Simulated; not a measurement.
Computed with an electronic-structure code, DFT PBE, scalar-relativistic, plane waves, PAW. Settings: cutoff 420 eV, Γ-centred meshes spaced at most about 0.3 Å⁻¹, and about 0.25 Å⁻¹ or finer for metals (2π included), Gaussian smearing. No spin polarisation.

All energies are static (0 K, no zero-point motion).

Question: Order these relaxed structures of TaAl5N6 by energy, lowest first, with the energy over the lowest of them.
A.

```
CELL_PARAMETERS angstrom
2.86728 0.00000 0.00000
-1.43364 2.48314 0.00000
0.00000 0.00000 15.83853
ATOMIC_POSITIONS crystal
Ta 0.00000 0.00000 0.50000
Al 0.00000 0.00000 0.67370
Al 0.00000 0.00000 0.83695
Al 0.00000 0.00000 0.00000
Al 0.00000 0.00000 0.16305
Al 0.00000 0.00000 0.32630
N 0.66667 0.33333 0.59193
N 0.66667 0.33333 0.75413
N 0.66667 0.33333 0.91804
N 0.66667 0.33333 0.08196
N 0.66667 0.33333 0.24587
N 0.66667 0.33333 0.40807
```

B.

```
CELL_PARAMETERS angstrom
2.87097 0.00000 0.00000
-1.43549 2.48633 0.00000
0.00000 0.00000 15.16391
ATOMIC_POSITIONS crystal
Ta 0.00000 0.00000 0.50000
Al 0.00000 0.00000 0.83891
Al 0.00000 0.00000 0.16109
Al 0.00000 0.00000 0.00000
Al 0.00000 0.00000 0.32230
Al 0.00000 0.00000 0.67770
N 0.33333 0.66667 0.91948
N 0.33333 0.66667 0.24149
N 0.33333 0.66667 0.60058
N 0.66667 0.33333 0.08052
N 0.66667 0.33333 0.39942
N 0.66667 0.33333 0.75851
```

C.

```
CELL_PARAMETERS angstrom
2.94040 0.00000 0.00000
0.00000 2.94040 0.00000
0.00000 0.00000 12.53096
ATOMIC_POSITIONS crystal
Ta 0.50000 0.50000 0.00000
Al 0.00000 0.00000 0.82116
Al 0.00000 0.00000 0.17884
Al 0.50000 0.50000 0.34030
Al 0.00000 0.00000 0.50000
Al 0.50000 0.50000 0.65970
N 0.00000 0.00000 0.00000
N 0.50000 0.50000 0.18069
N 0.00000 0.00000 0.33994
N 0.50000 0.50000 0.50000
N 0.00000 0.00000 0.66006
N 0.50000 0.50000 0.81931
```

D.

```
CELL_PARAMETERS angstrom
5.25072 0.00000 0.00000
-2.62536 4.54725 0.00000
0.00000 0.00000 5.44654
ATOMIC_POSITIONS crystal
Ta 0.66667 0.33333 0.50000
Al 0.00000 0.00000 0.75356
Al 0.00000 0.00000 0.24644
Al 0.33333 0.66667 0.00000
Al 0.33333 0.66667 0.50000
Al 0.66667 0.33333 0.00000
N 0.49729 0.99458 0.75380
N 0.49729 0.99458 0.24620
N 0.49729 0.50271 0.75380
N 0.49729 0.50271 0.24620
N 0.00542 0.50271 0.75380
N 0.00542 0.50271 0.24620
```

Answer: C (0 meV/atom), B (26 meV/atom), A (374 meV/atom), D (702 meV/atom). Forms: C P4/mmm; B P-3m1; A P-6m2; D P-6m2. Counting N atoms around Al and Ta (those within 1.25 times the shortest such distance or 1.15 times the sum of covalent radii, 1.27 where that leaves under three; the shortest distance is added where it exceeds 1.18 times the sum of covalent radii; a slash parts the counts of unlike sites): C has Ta 6, Al 6; B has Ta 6, Al 6; A has Ta 6, Al 6; D has Ta 6, Al 6/6 from 2.6 Å. All come from invented guesses.

The k mesh leaves some 4 meV/atom of noise in the energy of each metallic cell. Spin–orbit coupling, which can matter for Ta, is left out. Cells relaxed within their symmetry can be saddle points. Some candidate types were left out of the draw beforehand, so a known form may be missing.
